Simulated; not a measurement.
# ScH3: rattling a relaxed structure

It was reached by relaxing an invented guess, and it needn't be the stable form of this composition.

Level of theory: DFT PBE, scalar-relativistic, plane waves, PAW. Plane waves to 420 eV, a k mesh through Γ of 12×12×6 on the computed 8-atom cell and Gaussian smearing (0.10 eV); no spin polarisation.

The cell below (8 atoms, space group P6_3/mmc (No. 194)) is relaxed within its symmetry.

```xyz
8
Lattice="3.3606 0.0000 0.0000 -1.6803 2.9103 0.0000 0.0000 0.0000 6.0975" Properties=species:S:1:pos:R:3 pbc="T T T"
Sc    0.0000    1.9402    1.5244
Sc    1.6803    0.9701    4.5731
H     0.0000    0.0000    1.5244
H     0.0000    1.9402    3.6129
H     0.0000    1.9402    5.5334
H     0.0000    0.0000    4.5731
H     1.6803    0.9701    2.4846
H     1.6803    0.9701    0.5642
```

For the test it was strained at random (σ = 1.5 % a component), the atoms were moved at random (σ = 0.05 Å), and all was relaxed again on a coarse 6×6×4 mesh (in the run’s order of axes) with 0.20 eV smearing, with no symmetry imposed.

Task: What happens?

Result: It returns, within 1 meV/atom of the unmoved cell on that mesh and with the same symmetry when read at 0.1 Å. No instability shows in this cell; modes of other wave vectors, which need another repeat, aren't tested.

Wall-clock times with 8 atoms in the input, where recorded: PBE single point, 0.72 s; PBE cell relaxation (2 runs), 13 to 19 s each. They ran on one thread of AMD EPYC 9R45 (Zen 5). Launch command: `dft run input.yaml --threads 1 --pin off --max-ram 2560MiB --backend cpu --events-out ev --progress --plain --runs-dir out`. Each time covers all that its run computed. The hosts were shared, and the program was a development build.
